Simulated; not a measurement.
Computed with DFT PBE, scalar-relativistic, plane waves, PAW. All cells share a 420 eV cutoff and Γ-centred k meshes spaced at most about 0.3 Å⁻¹ (about 0.25 or finer for metals, 2π included). No spin polarisation.

These are static total energies at zero pressure.

Two relaxed structures of Ti3Al2N5:

A. Space group R-3m (No. 166), trigonal, a = 2.950 Å, c = 36.488 Å. Ti on a site of symmetry -3m is surrounded by 6 N at 2.11 Å; around Ti on a site of symmetry 3m lie 6 N at 2.08–2.16 Å, 9 Ti at 2.95–2.98 Å and 3 Al at 3.00 Å; Al has 6 N at 2.05–2.07 Å, 9 Al at 2.90–2.95 Å and 3 Ti at 3.00 Å; N on a site of symmetry 3m has 6 Ti at 2.08–2.11 Å; around N on a second site of symmetry 3m lie 3 Al at 2.05 Å and 3 Ti at 2.16 Å; 1 more site not described.

B. Space group I4/mmm (No. 139), tetragonal, a = 2.960 Å, c = 20.982 Å. Around Ti on a site of symmetry 4mm lie 6 N at 2.06–2.19 Å, 8 Ti at 2.93–2.96 Å and 4 Al at 3.03 Å; around Ti on a site of symmetry 4/mmm lie 6 N at 2.09–2.20 Å and 12 Ti at 2.93–2.96 Å; Al has 6 N at 2.00–2.09 Å, 8 Al at 2.90–2.96 Å and 4 Ti at 3.03 Å; around N on a site of symmetry 4mm lie 1 Al at 2.04 Å and 5 Ti at 2.10–2.20 Å; around N on a site of symmetry 4/mmm lie 6 Ti at 2.06–2.09 Å; 1 more site not described.

**Question.** Which is lower in energy, and by how much?

**Answer.** They are level within the accuracy (1 meV/atom apart, with B the lower in these runs). A has Ti and Al ordered on rock salt sites, space group R-3m (No. 166), 9.2 Å³/atom and no gap on its mesh; B has Ti and Al ordered on rock salt sites, space group I4/mmm (No. 139), 9.2 Å³/atom and no gap. Both come from invented guesses.

For metals, differences of a few meV/atom aren't resolved. Cells relaxed within their symmetry can be saddle points.
